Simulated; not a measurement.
Equation of state of magnesium, diamond

The calculation used an electronic-structure code, DFT, PBEsol, plane waves (420 eV) with PAW, scalar-relativistic. The PAW files were generated under PBE, with cores re-solved for the functional.

The cell is scaled uniformly from the relaxed one, with fractional coordinates and shape fixed. Energies are extrapolated to zero smearing, pressures are those at the given smearing. Magnetic state: spin not included.

```
V (Å³/atom)  E − E₀ (meV/atom)  P (GPa)
     34.201               26.0     2.02
     35.756               10.7     1.22
     37.310                2.5     0.56
     38.865                0.0     0.03
     40.419                2.3    -0.41
     41.974                8.5    -0.78
     43.528               17.9    -1.07
```

(1) Fit a third-order Birch-Murnaghan equation.

## Answers

(1) V₀ = 38.85 Å³/atom, B₀ = 12.2 GPa, B₀′ = 3.9.

Timing: 7 timed runs behind this (PBEsol equation of state; inputs of 2 atoms) needed 1 to 1.3 s of wall time each (median 1.2 s), on 2 threads (processor not recorded). The program was a development build.
